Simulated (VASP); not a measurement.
# BN: layer in an electric field

BN, sheet, 2 atoms in the cell. PBEsol; PAW potentials N, B (PBE set).

Vacuum (Å): 24; k-point spacing in the plane (1/Å): 0.16; In-plane mesh in multiples of three: yes; Starting cell: layer relaxed first with the same functional; Layers: 1; Field step (eV/Å): 0.05.

## Input

INCAR.step1:
```
SYSTEM = BN
PREC = Accurate
ENCUT = 725
EDIFF = 1E-8
ISMEAR = 0
SIGMA = 0.02
LREAL = .FALSE.
LASPH = .TRUE.
ALGO = Normal
NELM = 150
LWAVE = .FALSE.
LCHARG = .FALSE.
GGA = PS
KPAR = 4
LDIPOL = .TRUE.
IDIPOL = 3
DIPOL = 0.5 0.5 0.5
AMIN = 0.01
EFIELD = -0.05
```

INCAR.step2, as INCAR.step1 but for:
```
- EFIELD = -0.05
```

INCAR.step3 changes the same tag again: EFIELD = 0.05.

KPOINTS:
```
Automatic mesh
0
Gamma
  21 21 1
  0 0 0
```

POSCAR:
```
BN
1.0
    2.5050055623      0.0000000000      0.0000000000
   -1.2525027812      2.1693984537      0.0000000000
    0.0000000000      0.0000000000     24.0000000000
N B
1 1
Direct
    0.0000000000      0.0000000000      0.5000000000
    0.3333333334      0.6666666666      0.5000000000
```

Commands (each step's output is kept before the next begins):
```
cat potpaw_PBE.64/N/POTCAR potpaw_PBE.64/B/POTCAR > POTCAR
cp INCAR.step1 INCAR
mpirun -np 4 vasp_std > vasp.out
rm WAVECAR CHG
cp INCAR.step2 INCAR
mpirun -np 4 vasp_std > vasp.out
rm WAVECAR CHG
cp INCAR.step3 INCAR
mpirun -np 4 vasp_std > vasp.out
```

## Result

- Polarisability along the normal (Å³ per cell): 0.90
- 4 pi alpha over area (Å): 2.08

Field series:

| EFIELD (eV/Å) | dipole along z (e Å, as printed) | gap on the mesh (eV) |
|---|---|---|
| -0.050 | -0.0031 | 4.632 |
| 0.000 | -0.0000 | 4.632 |
| 0.050 | 0.0031 | 4.632 |

Limits: The ions are held, so this is the electronic part of the response.

VASP 6.6.1 took 196 s on 4 cores (Intel Xeon Platinum 8559C (Emerald Rapids)), a shared host.
